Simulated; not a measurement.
An input:

```yaml
crystal:
  lattice:
    - [-2.6859640533, 2.6859640533, 2.6859640533]
    - [2.6859640533, -2.6859640533, 2.6859640533]
    - [2.6859640533, 2.6859640533, -2.6859640533]
  atoms:
    - { symbol: Rb, position: [0.0, 0.0, 0.0] }
hamiltonian:
  xc: lda
  pseudopotentials:
    kind: paw
    paw:
      Rb: "pseudopotentials/Rb.paw"
basis:
  ecutwfc: 420
  fft_grid_basis: typed
kpoints:
  mp_grid: { grid: [8, 8, 8], shift: [0, 0, 0] }
magnetization:
  spin_polarized: false
scf:
  occupations: { method: methfessel_paxton, width: 0.03 }
  lower_state_search: "off"
output:
  stress: true
```

and its output:

```
Warning: the record states the generating functional pbe (its physics header spells it `PBE`), which answers neither for hamiltonian.xc's functional nor for the lda family's — results may be inconsistent (PPs are generated against a specific XC)
Engine: dft, aarch64-unknown-linux-gnu
Pseudopotentials: kind: paw
Pseudopotential: Rb, paw, valence charge 9, recommended cutoff 420 eV (normal) 
Functional definition: SPW92
  exchange = slater_x
  correlation = pw_c
Crystal: 1 atoms, lattice volume = 77.511 Å³
Basis set: ecut = 420 eV, 1505 PW (Γ)
Bands: 9, of which v1, the nominal top of the filled ones, is band 5 counted from 1 (4 counted from 0)
Symmetry: 48 space group operations
Space group: Im-3m (ITA 229), of the structure as read, at distance tolerance 4.3e-5 Å
k-points: 29 of 512
Non-local potential: Rb, projectors of the file, l = 0: 3, l = 1: 2, l = 2: 2
PAW form: soft (Blöchl's): semilocal exchange-correlation on the pseudo side does not see the compensation charge
PAW frozen core: Rb, regenerated for the run's functional, and the local potential with it (the file was generated under x = pbe(κ = 0.804, μ = 0.2195149727645171), c = pbe(β = 0.06672455060314922))
PAW one-centre angular grid: Rb, 110 points (default); XC on 64 Gauss nodes
Initial density: superposition of atomic densities (neutral atoms: chi_scale 0, normalization atom), corrected by the library's trained network
Initial wavefunctions: pseudopotential atomic-orbital guess
Functional: x = slater, c = lda
SCF iter   1: F=—  HF=-3170.747694 eV  |F-HF|=—  |Δ(HF+E_count)|=         —  Δρ=2.82e-3  dr2=2.39e-3  ethr=1.77e-3  ⟨swp⟩=6.6  Hψ=2159  notcnv=0
SCF iter   2: F=—  HF=-3170.747567 eV  |F-HF|=—  |Δ(HF+E_count)|=   1.28e-4  S|Δr|=    0.00e0  Δρ=1.23e-3  dr2=4.42e-4  ethr=2.66e-5  ⟨swp⟩=2.6  Hψ=631  notcnv=0  defer=1
SCF iter   3: F=—  HF=-3170.747600 eV  |F-HF|=—  |Δ(HF+E_count)|=   3.36e-5  S|Δr|=    0.00e0  Δρ=1.07e-4  dr2=6.65e-6  ethr=4.91e-6  ⟨swp⟩=2.4  Hψ=379  notcnv=0  defer=1
SCF iter   4: F=—  HF=-3170.747601 eV  |F-HF|=—  |Δ(HF+E_count)|=   6.13e-7  S|Δr|=    0.00e0  Δρ=3.68e-5  dr2=1.29e-6  ethr=7.38e-8  ⟨swp⟩=2.0  Hψ=380  notcnv=0  defer=1
SCF iter   5: F=—  HF=-3170.747600 eV  |F-HF|=—  |Δ(HF+E_count)|=   5.29e-7  S|Δr|=    0.00e0  Δρ=1.09e-5  dr2=1.13e-7  ethr=1.43e-8  ⟨swp⟩=2.5  Hψ=385  notcnv=0  defer=1
SCF iter   6: F=-3170.747600 eV  HF=-3170.747600 eV  |F-HF|=4.02e-10  |Δ(HF+E_count)|=   4.45e-8  S|Δr|=    0.00e0  Δρ=7.28e-7  dr2=6.08e-10  ethr=1.11e-9  ⟨swp⟩=4.2  Hψ=777  notcnv=0
SCF 1 converged in 6 iterations: F = -3170.747600 eV  dr2 = 6.08e-10
SCF converged after 6 iterations
Stability not checked: this state was not tested for a lower state beside it, because cold or Methfessel-Paxton smearing, or corrected tetrahedra, fill the levels in a way that the test cannot read (fill_not_monotonic; see scf.lower_state_search)
Free energy (F): -3170.747600 eV
Harris-Foulkes:  -3170.747600 eV  (|F-HF|=4.02e-10)
Internal energy: -3170.747342 eV  (E = F + TS)
E sigma→0 (E₀):  -3170.747536 eV
Entropy (-TS):   -0.000258 eV (-0.258 meV/atom)
Fermi energy:    2.481000 eV
--- Per-component energies (eV) ---
  E_band       = -113.708998
  E_kinetic    = 191.205044
  E_local      = -679.318131  (includes V_loc(G=0)·N_el)
  E_nonlocal   = 178.063750
  E_hartree    = 185.361658
  E_xc         = -127.582434
  E_vxc        = -134.446638  (∫ρ·V_xc dr)
  E_paw        = -2523.667121  (= ΣΔE_a)
  E_vpaw       = -39.935734  (= ΣTr[D̂ρ^β])
  E_aug_tail   = -0.000002  (compensation charges beyond the density's cutoff)
  E_ewald      = -395.081366
  E_core_change = 0.271259  (= ΣΔE_core)
  E_smearing   = -0.000258  (= −TS)
  E_closure    = 0.000000  (closes the sum)
  Σ components = -3170.747600   (vs F -3170.747600, Δ=0.00e0)
--- Stress (GPa, compression-positive) ---
        0.031600       0.000000       0.000000
        0.000000       0.031600      -0.000000
        0.000000       0.000000       0.031600
  P = ⅓ Tr σ = 0.0316 GPa (0.316 kbar)
```

Command:

```sh
dft run input.yaml --threads 2 --pin off --max-ram 5120MiB --backend cpu --events-out ev --progress --plain --runs-dir out
```

On 2 threads of Arm Neoverse V2 (shared host) this took about 0.62 s of wall time and 1.1 s of CPU time, with 0.27 GiB at the peak.
